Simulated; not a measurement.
Structure search for GeCl3

Computed with an electronic-structure code, DFT PBE, scalar-relativistic, plane waves, PAW. All cells share a 420 eV cutoff and Γ-centred k meshes spaced at most about 0.3 Å⁻¹ (about 0.25 or finer for metals, 2π included). No spin polarisation.

Formation energies are uncorrected and refer to the elements' standard structures at the same level (Cl₂ as a molecule).

Temperature and zero-point effects are left out. The comparison covers the computed candidates alone. Weakly bound directions are ill-defined at this level, which has no dispersion term (P6_3/mcm, I4/mmm, P4/mmm at 25.8 Å³/atom, P4/mmm at 26.6 Å³/atom), and this can change margins and order among such cells. In Pm-3m at 29.6 Å³/atom, I4/mmm, Im-3m, Fm-3m, P4/mmm at 25.8 Å³/atom and others an odd number of electrons in the primitive cell allows no gap without spin; a larger cell or a magnetic state could open one. A magnetic state wasn't ruled out in cells without spin, among them Pm-3m at 29.6 Å³/atom, I4/mmm, Im-3m, Fm-3m, P4/mmm at 25.8 Å³/atom and others.

Invented guesses were relaxed alike, and ends that match in structure were merged. ΔE counts from the first row. Coordination counts Cl atoms around Ge (those within 1.25 times the shortest such distance or 1.15 times the sum of covalent radii; a plus sign parts nearer from farther groups; the shortest distance is added where it is long for a bond). The ends were matched against large subsets of the Crystallography Open Database and the Materials Project, so a missing match doesn't prove that a structure is unreported.

```tsv
#	reached from	type and space group	atoms	Å³/atom	coordination	ΔE (meV/atom)	gap on mesh (eV)	in databases	checks
1	anti-K3N type (P6_3/mcm)	P6_3/mcm (No. 193)	8	32.2	Ge 6	0	0.00	no match	-
2	AlF3 type (R-3c)	AlF3, R-3c (No. 167)	8	25.9	Ge 6	31	0.00	no match	-
3	random cell	ReO3, Pm-3m (No. 221)	4	29.6	Ge 6	69	0.00	no match	imaginary modes on a 2×2×2 q mesh (to 165i cm⁻¹)
4	V3Sn type (Pm-3n)	Pm-3n (No. 223)	8	20.7	Ge 12 from 3.1 Å	494	0.00	no match	-
5	random cell	I4/mmm (No. 139)	4	24.8	Ge 2	534	0.00	no match	-
6	random cell	Im-3m (No. 229)	4	24.3	Ge 6 from 2.9 Å	632	0.00	no match	-
7	BiF3 (D0_3) type (Fm-3m)	BiF3 (D0_3), Fm-3m (No. 225)	4	21.1	Ge 8+6 from 3.0 Å	662	0.00	no match	-
8	random cell	P4/mmm (No. 123)	4	25.8	Ge 4 from 2.7 Å	673	0.00	no match	-
9	Mn3Pt type (Pm-3m)	Pm-3m (No. 221)	4	21.5	Ge 12 from 3.1 Å	731	0.00	no match	-
10	Sb3Au type (P4/mmm)	P4/mmm (No. 123)	4	26.6	Ge 2	824	0.00	no match	-
```

The lowest: Space group P6_3/mcm (No. 193), hexagonal, a = 6.958 Å, c = 6.149 Å. Ge is surrounded by 6 Cl at 2.49 Å and 2 Ge at 3.07 Å; around Cl lie 2 Ge at 2.49 Å. Its energy over the elements is −0.70 eV/atom. Whether it is stable depends on the other phases of the system, which aren't compared here. An observed structure of this formula, if there is one, may be missing.

Space group P6_3/mcm (No. 193). a = 6.958 Å, b = 6.958 Å, c = 6.149 Å, α = 90.00°, β = 90.00°, γ = 120.00°
```csv
atom,site,symmetry,x,y,z
Ge,2b,-3.m,0.0000,0.0000,0.0000
Cl,6g,m2m,0.2809,0.0000,0.2500
```

The second: Space group R-3c (No. 167), trigonal, a = 6.491 Å, c = 17.036 Å. Ge is surrounded by 6 Cl at 2.48 Å; around Cl lie 2 Ge at 2.48 Å. Counting Cl atoms around Ge, the first and the second both have Ge 6. Cells relaxed within their symmetry can be saddle points. Some candidate types were left out of the draw beforehand, so a known form may be missing.
